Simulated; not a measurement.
Level of theory: DFT PBE, scalar-relativistic, plane waves, PAW. All cells share a 420 eV cutoff and Γ-centred k meshes spaced about 0.3 Å⁻¹ or finer (0.25 for metals, 2π included). No spin polarisation.

Structures of Ti6Mo, relaxed with PBE:

A.

```cif
data_structure
_symmetry_space_group_name_H-M 'Fm-3m'
_symmetry_Int_Tables_number 225
_cell_length_a 8.0328
_cell_length_b 8.0328
_cell_length_c 8.0328
_cell_angle_alpha 90.000
_cell_angle_beta 90.000
_cell_angle_gamma 90.000
_cell_volume 518.33
loop_
_atom_site_label
_atom_site_type_symbol
_atom_site_symmetry_multiplicity
_atom_site_Wyckoff_symbol
_atom_site_fract_x
_atom_site_fract_y
_atom_site_fract_z
_atom_site_occupancy
Ti1 Ti 24 d 0.00000 0.75000 0.75000 1
Mo1 Mo 4 b 0.50000 0.00000 0.00000 1
```

B.

```cif
data_structure
_symmetry_space_group_name_H-M 'P4/mmm'
_symmetry_Int_Tables_number 123
_cell_length_a 5.3081
_cell_length_b 5.3081
_cell_length_c 4.5977
_cell_angle_alpha 90.000
_cell_angle_beta 90.000
_cell_angle_gamma 90.000
_cell_volume 129.54
loop_
_atom_site_label
_atom_site_type_symbol
_atom_site_symmetry_multiplicity
_atom_site_Wyckoff_symbol
_atom_site_fract_x
_atom_site_fract_y
_atom_site_fract_z
_atom_site_occupancy
Ti1 Ti 2 e 0.50000 0.00000 0.50000 1
Ti2 Ti 4 j 0.24313 0.24313 0.00000 1
Mo1 Mo 1 b 0.00000 0.00000 0.50000 1
```

C.

```cif
data_structure
_symmetry_space_group_name_H-M 'I4/mmm'
_symmetry_Int_Tables_number 139
_cell_length_a 6.5332
_cell_length_b 6.5332
_cell_length_c 5.9434
_cell_angle_alpha 90.000
_cell_angle_beta 90.000
_cell_angle_gamma 90.000
_cell_volume 253.68
loop_
_atom_site_label
_atom_site_type_symbol
_atom_site_symmetry_multiplicity
_atom_site_Wyckoff_symbol
_atom_site_fract_x
_atom_site_fract_y
_atom_site_fract_z
_atom_site_occupancy
Ti1 Ti 8 f 0.25000 0.25000 0.25000 1
Ti2 Ti 4 c 0.00000 0.50000 0.00000 1
Mo1 Mo 2 b 0.00000 0.00000 0.50000 1
```

With PBE the energies per atom relative to A are: B +12 meV, C −25 meV.

Problem. What do the differences become with r2SCAN (500 eV) at these PBE geometries?

Solution. The order stays C < A < B.

| cell | group | coarse PBE screen (meV/atom, to 10) | PBE, fine mesh (meV/atom) | r2SCAN at the PBE cell (meV/atom) | r2SCAN pressure (GPa) | gap PBE (eV) | gap r2SCAN (eV) |
| --- | --- | --- | --- | --- | --- | --- | --- |
| A | Fm-3m | 0 | 0 | 0 | -0.4 | 0.00 | 0.00 |
| B | P4/mmm | 10 | 12 | 15 | -0.7 | 0.00 | 0.00 |
| C | I4/mmm | -20 | -25 | -19 | -0.8 | 0.00 | 0.00 |

Energies count from A, gaps are read on the mesh, and pressure is positive in compression.

Even the lowest cell shown lies +0.33 eV/atom against the elements' standard structures at this level. For metals, differences of a few meV/atom aren't resolved. A magnetic state wasn't ruled out in cells without spin, among them P4/mmm. Trial moments fell under 0.15 μB along the way in Fm-3m and I4/mmm; another start might hold them. With atoms moved at random, B (by 122 meV/atom) fell into a lower structure. A and C had no clear such test and can be saddle points.

Wall times with 7 atoms in the input, where recorded: PBE single point (3 runs), 10 to 19 s each; r2SCAN single point (3 runs), 14 to 29 s each; PBE cell relaxation (3 runs), 24 to 62 s each. They ran on one thread of Intel Xeon 6975P-C (Granite Rapids). Launch command: `dft run input.yaml --threads 1 --pin off --max-ram 2560MiB --backend cpu --events-out ev --progress --plain --runs-dir out`. The times give a sense of scale, and aren't a controlled comparison. The hosts were shared with other jobs. The program was a development build.
